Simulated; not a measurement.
Input and command of a plane-wave DFT calculation:

```yaml
crystal:
  lattice:
    - [5.7595240163, 0.0, 0.0]
    - [0.0, 5.7595240163, 0.0]
    - [0.0, 0.0, 5.7595240163]
  atoms:
    - { symbol: Ta, position: [0.0, 0.0, 0.0], spin: 2.06 }
    - { symbol: Ta, position: [0.5, 0.5, 0.5], spin: 2.06 }
    - { symbol: Br, position: [0.0, 0.5, 0.25] }
    - { symbol: Br, position: [0.0, 0.5, 0.75] }
    - { symbol: Br, position: [0.25, 0.0, 0.5] }
    - { symbol: Br, position: [0.75, 0.0, 0.5] }
    - { symbol: Br, position: [0.5, 0.75, 0.0] }
    - { symbol: Br, position: [0.5, 0.25, 0.0] }
basis:
  ecutwfc: 420
kpoints:
  mp_grid: { grid: [8, 8, 8] }
hamiltonian:
  xc: pbe
scf:
  occupations: { method: gaussian, width: 0.1 }
output:
  forces: true
  stress: true
  eigenvalues: true
  populations: true
magnetization:
  spin_polarized: true
relax:
  adjacent_minimum: "off"
  f_tol: 0.01
  max_steps: 80
  cell: { stress_tol: 0.05 }
```

```bash
dft run input.yaml --threads 1 --pin off --max-ram 2560MiB --backend cpu --events-out ev --progress --plain --runs-dir out
```

Processor: Arm Neoverse V1, 1 thread, on a host shared with other jobs.

Problem. Estimate time, memory and problem size.

Solution. About 2.3 min on 1 thread of Arm Neoverse V1, on a shared host, peak memory 0.72 GiB. It solves 45 bands at 35 k points (the mesh reduced by the symmetry that the task leaves, which can be less than the crystal's) with about 3743 plane waves (on the last cell), in 25 SCF iterations over 3 ionic steps.
